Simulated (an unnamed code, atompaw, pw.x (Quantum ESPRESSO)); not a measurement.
## From atom to crystal: PAW (atompaw) potential for H (Z = 1)

| Item | Value |
| --- | --- |
| Element | H (Z = 1) |
| Generator | atompaw 4.2.0.5 |
| Type | PAW |
| Functional | PBE |
| Relativity | scalar-relativistic |
| Frozen core | none |
| Valence charge | 1 |
| Reference configuration | 1s1 |
| Partial waves | 1s (bound): rc 1.20 bohr; 1s channel at 1.95 Ry: rc 1.40 bohr; 2p channel at 0.15 Ry: rc 1.40 bohr; 2p channel at 0.7 Ry: rc 1.40 bohr |
| Local potential | bessel scheme, radius 1.30 bohr |
| Core correction | none |
| Augmentation charge | sinc compensation charge, radius 1.25 bohr; PAW radius 1.40 bohr; waves and projectors: custom rrkj vanderbiltortho |

Crystal test: sc H in pw.x 7.5, no spin, 18³ k-points, Fermi–Dirac smearing 0.01 Ry, cutoffs 40/400 Ry. The reference is all-electron LAPW (unnamed code) with the same functional, mesh and smearing; V0 and B0 come from Birch–Murnaghan fits to the pressures at five volumes. Errors are pseudo minus all-electron; Δ is the rms difference of the E(V) curves that follow from these fits, minima aligned, over ±6 % about the mean V0. Mesh and smearing are coarse, so the numbers serve the comparison and aren't converged zero-temperature values; the lattice is a test structure that the element need not adopt.

All-electron: a0 = 1.457 Å (V0 = 3.09 Å³/atom), B0 = 101.5 GPa.

Q: How far does the potential miss the all-electron equation of state?

A: mean pressure error (GPa): +0.77; a0 (Å): 1.460; a0 error (%): +0.24; B0 error (%): -0.0; Δ (meV/atom): 0.5.

| V (Å³/atom) | P all-electron (GPa) | P pseudo (GPa) |
| --- | --- | --- |
| 2.904 | 6.98 | 7.88 |
| 2.981 | 3.90 | 4.73 |
| 3.057 | 1.13 | 1.90 |
| 3.133 | -1.36 | -0.66 |
| 3.210 | -3.61 | -2.96 |

Q: At the middle volume, how do free energy and pressure move when the wave cutoff is lowered (ecutrho held at 400 Ry)?

A:

| cutoff (Ry) | shift of F (meV/atom) | shift of P (GPa) |
| --- | --- | --- |
| 18 | +62.5 | -8.00 |
| 24 | +19.2 | -3.33 |
| 32 | +2.3 | -0.64 |

The run at the middle volume (220 k-points, 6 iterations) took about 2.2 s on one core of a shared host (Intel(R) Xeon(R) Platinum 8559C, 192 threads, 1488 GiB, load 96).
